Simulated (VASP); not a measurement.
# SiC: GW0, energies updated in G on PBE, bands on a path

SiC, P6_3mc (no. 186), 4 atoms in the cell. PBE, GW bands on a path; PAW potentials Si_GW, C_GW (PBE set).

GW scheme: evGW0; Iterations: 3; Orbital cutoff (eV): 500; Response cutoff (eV): 160; Empty bands, in units of the plane waves under the response cutoff: 1; Frequency points: 96.

## Input

INCAR.step1:
```
ALGO = Normal
EDIFF = 1E-8
ENCUT = 500
GGA = PE
ISMEAR = 0
KPAR = 4
LASPH = T
LCHARG = F
LREAL = F
LWAVE = T
NELM = 150
PREC = Accurate
SIGMA = 0.05
```

INCAR.step2, as INCAR.step1 but for:
```
- ALGO = Normal
- NELM = 150
+ ALGO = Exact
+ ISTART = 1
+ LOPTICS = T
+ NBANDS = 200
+ NELM = 1
```

INCAR.step3:
```
ALGO = EVGW0
ENCUT = 500
ENCUTGW = 160
GGA = PE
ISMEAR = 0
ISTART = 1
KPAR = 4
LASPH = T
LCHARG = F
LREAL = F
LWAVE = F
NBANDS = 200
NBANDSGW = 16
NELMGW = 3
NOMEGA = 96
OMEGAMAX = 20
PREC = Accurate
PRECFOCK = Fast
SIGMA = 0.05
```

KPOINTS:
```
k-points
0
Gamma
  6 6 4
```

KPOINTS_OPT:
```
path GMKGALHA,LM,KH
12
line-mode
reciprocal
 0.0000000000  0.0000000000  0.0000000000  G
 0.5000000000  0.0000000000  0.0000000000  M

 0.5000000000  0.0000000000  0.0000000000  M
 0.3333333333  0.3333333333  0.0000000000  K

 0.3333333333  0.3333333333  0.0000000000  K
 0.0000000000  0.0000000000  0.0000000000  G

 0.0000000000  0.0000000000  0.0000000000  G
 0.0000000000  0.0000000000  0.5000000000  A

 0.0000000000  0.0000000000  0.5000000000  A
 0.5000000000  0.0000000000  0.5000000000  L

 0.5000000000  0.0000000000  0.5000000000  L
 0.3333333333  0.3333333333  0.5000000000  H

 0.3333333333  0.3333333333  0.5000000000  H
 0.0000000000  0.0000000000  0.5000000000  A

 0.5000000000  0.0000000000  0.5000000000  L
 0.5000000000  0.0000000000  0.0000000000  M

 0.3333333333  0.3333333333  0.0000000000  K
 0.3333333333  0.3333333333  0.5000000000  H
```

POSCAR:
```
SiC
1.0
    3.0760000000      0.0000000000      0.0000000000
   -1.5380000000      2.6638941420      0.0000000000
    0.0000000000      0.0000000000      5.0480000000
Si C
2 2
Direct
    0.6666666667      0.3333333333      0.5000000000
    0.3333333333      0.6666666667      0.0000000000
    0.6666666667      0.3333333333      0.8850000000
    0.3333333333      0.6666666667      0.3850000000
```

Commands (each step's output is kept before the next begins):
```
cat potpaw_PBE.64/Si_GW/POTCAR potpaw_PBE.64/C_GW/POTCAR > POTCAR
cp INCAR.step1 INCAR
mpirun -np 4 vasp_std > vasp.out
rm KPOINTS_OPT
cp INCAR.step2 INCAR
mpirun -np 4 vasp_std > vasp.out
cp INCAR.step3 INCAR
mpirun -np 4 vasp_std > vasp.out
```

## Result

- Quasiparticle gap on the path (eV): 3.23
- Starting gap on the path (eV): 2.32
- Direct quasiparticle gap on the path (eV): 5.25
- Direct starting gap on the path (eV): 4.07
- Correction of the gap between the band edges on the mesh (eV): 0.91
- Shift of the valence top (eV): -0.70
- Shift of the conduction bottom (eV): 0.21

Band edges at the points of the path that lie on the mesh, from the valence top (eV):

| point | highest filled, start | highest filled, quasiparticle | lowest empty, start | lowest empty, quasiparticle |
|---|---|---|---|---|
| G | 0.00 | 0.00 | 4.62 | 5.84 |
| M | -1.49 | -1.65 | 2.58 | 3.60 |
| K | -4.04 | -4.36 | 2.32 | 3.23 |
| A | -0.97 | -1.08 | 5.70 | 6.97 |
| L | -2.34 | -2.56 | 3.16 | 4.18 |
| H | -1.75 | -1.93 | 4.81 | 5.98 |

The bands on the path are those of PBE moved by quasiparticle shifts. At path points that lie on the mesh the shifts are the computed ones, and between them they are interpolated.

VASP 6.6.1 took 583 s on 4 cores (Intel Xeon 6975P-C (Granite Rapids)), a shared host.
